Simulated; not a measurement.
The following input was run with an electronic-structure code.

```yaml
crystal:
  lattice:
    - [4.052244345, 0.0, 0.0]
    - [-2.0261221725, 3.5093465451, 0.0]
    - [0.0, 0.0, 32.0]
  atoms:
    - { symbol: Pd, position: [0.0, 0.0, 0.4968430533] }
    - { symbol: O, position: [0.3333333333, 0.6666666667, 0.5269334437] }
    - { symbol: S, position: [0.3333333333, 0.6666666667, 0.4762235031] }
  periodic: [true, true, false]
basis:
  ecutwfc: 420
kpoints:
  mp_grid: { grid: [12, 12, 1] }
  band_path:
    path:
      - [0, 0, 0]
      - [0.5, 0, 0]
      - [0.333333333333, 0.333333333333, 0]
      - [0, 0, 0]
    npoints: 8
hamiltonian:
  xc: pbe
  dispersion: d3bj
scf:
  occupations: { method: gaussian, width: 0.1 }
output:
  forces: true
  stress: true
  eigenvalues: true
relax:
  adjacent_minimum: "off"
  f_tol: 0.01
  max_steps: 40
```

It can be run as
```bash
dft run input.yaml --threads 1 --pin off --backend cpu --events-out ev --progress --plain --runs-dir out  # memory cap (--max-ram) not shown
```

Theory: DFT PBE+D3(BJ), scalar-relativistic, plane waves, PAW.

Part of what the program printed, abridged (final results; tables in files aren't shown):

```
SCF converged after 5 iterations
Free energy (F): -8440.301307 eV
Harris-Foulkes:  -8440.301307 eV  (|F-HF|=5.75e-7)
Internal energy: -8440.284197 eV  (E = F + TS)
E sigma→0 (E₀):  -8440.292752 eV
Entropy (-TS):   -0.017110 eV (-5.703 meV/atom)
Fermi energy:    -5.069133 eV
--- Per-component energies (eV) ---
  E_band       = -757.412863
  E_kinetic    = 793.594049
  E_local      = -44423.811927  (includes V_loc(G=0)·N_el)
  E_nonlocal   = 296.220939
  E_hartree    = 21668.372468
  E_xc         = -336.211972
  E_vxc        = -388.593710  (∫ρ·V_xc dr)
  E_paw        = -4509.468283  (= ΣΔE_a)
  E_vpaw       = -371.576678  (= ΣTr[D̂ρ^β])
  E_aug_tail   = 0.002540  (compensation charges beyond the density's cutoff)
  E_ewald      = 18071.427373
  E_disp       = -0.409384  (pairwise vdW)
  E_smearing   = -0.017110  (= −TS)
--- Forces (eV/Å), atoms counted from 1 ---
  atom   1  Pd     0.00000000     0.00000000    -0.00031938
  atom   2  O      0.00000000     0.00000000    -0.00394864
  atom   3  S      0.00000000     0.00000000     0.00412223
--- 2D stress c σ (N/m, compression-positive) ---
       -1.845773       0.000000       0.000000
        0.000000      -1.845773       0.000000
        0.000000       0.000000       0.000000
  P = ½ c Tr σ = -1.8458 N/m
--- Band table (eV; the first three rows and the last of 19) ---
  k-point 0: bands = ["-89.4931", "-55.3515", "-55.3515", "-55.0975", "-26.4459", "-17.8691", "-11.9122", "-11.9122", "-11.2146", "-8.3122", "-8.3122", "-7.4914", "-6.7151", "-6.7151", "-4.2721", "-4.0203", "-4.0203", "-2.0447", "-0.5354"]
  k-point 1: bands = ["-89.4931", "-55.3518", "-55.3515", "-55.0974", "-26.4409", "-17.8546", "-11.9408", "-11.8778", "-11.2004", "-8.3379", "-8.3007", "-7.4792", "-6.7904", "-6.7248", "-4.4526", "-4.1195", "-3.9173", "-1.9156", "-0.4472"]
  k-point 2: bands = ["-89.4931", "-55.3525", "-55.3517", "-55.0974", "-26.4274", "-17.8145", "-12.0070", "-11.7803", "-11.1677", "-8.4044", "-8.2710", "-7.4565", "-6.9790", "-6.7699", "-4.9114", "-4.3534", "-3.6125", "-1.5941", "-0.1890"]
  k-point 18: bands = ["-89.4930", "-55.3549", "-55.3537", "-55.0971", "-26.3632", "-17.6145", "-11.9301", "-11.3997", "-11.0651", "-8.8956", "-8.3111", "-7.7540", "-7.5157", "-7.0395", "-6.5462", "-5.1130", "-1.6586", "0.2233", "1.3397"]
--- Relaxed structure (7 steps of the walk, 7 accepted, 0 SCFs on fresh bases) ---
  F+E_penalty+E_count = -8440.30130715 eV   max|allowed force component| = 4.171e-3 eV/Å
  cell:  # Å, volume = 455.0634 Å³
    - [4.05224434, 0.0, 0.0]
    - [-2.02612217, 3.50934654, 0.0]
    - [0.0, 0.0, 32.0]
  atoms:
    - { symbol: Pd, position: [0.0, 0.0, 0.49226754] }
    - { symbol: O, position: [0.33333333, 0.66666666, 0.52858858] }
    - { symbol: S, position: [0.33333333, 0.66666666, 0.47914387] }
```

The relaxation met its thresholds.

Spin polarisation was left out, and a magnetic state may lie lower.

The PBE+D3(BJ) relaxation behind this (3 atoms in its input) took 70 s (wall time) on one thread (processor not recorded). The program was a development build.
